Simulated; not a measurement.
# Is this Sb₂Rh structure a true minimum?

These are results of DFT PBE, scalar-relativistic, plane waves, PAW, not measurements. Plane waves to 420 eV, a k mesh through Γ of 12×12×12 on the computed 3-atom cell and Gaussian smearing (0.10 eV); no spin polarisation.

The cell below (3 atoms, Fm-3m (No. 225)) is relaxed within its symmetry. It is a trial structure, and others of Sb₂Rh can lie lower.

```
CELL_PARAMETERS angstrom
0.00000 3.24506 3.24506
3.24506 0.00000 3.24506
3.24506 3.24506 0.00000
ATOMIC_POSITIONS crystal
Sb 0.25000 0.25000 0.25000
Sb 0.75000 0.75000 0.75000
Rh 0.00000 0.00000 0.00000
```

For the test a repeat of it with 6 atoms was strained at random by about 1.5 %, the atoms were moved at random (σ = 0.10 Å), and all was relaxed without symmetry on a coarse k mesh with 0.1 eV smearing.

The k mesh leaves about 4 meV/atom of noise in metals. Spin–orbit coupling is left out.

Problem. Does it come back?

Solution. It returns to Fm-3m (No. 225), within 1 meV/atom of the start's energy. So it is a local minimum, stable against the distortions that fit this cell and this draw; softer or longer ones aren't excluded.

Cost: 3 runs of about 4.6 core-minutes in all, on Intel Xeon 6975P-C (Granite Rapids) (shared hosts).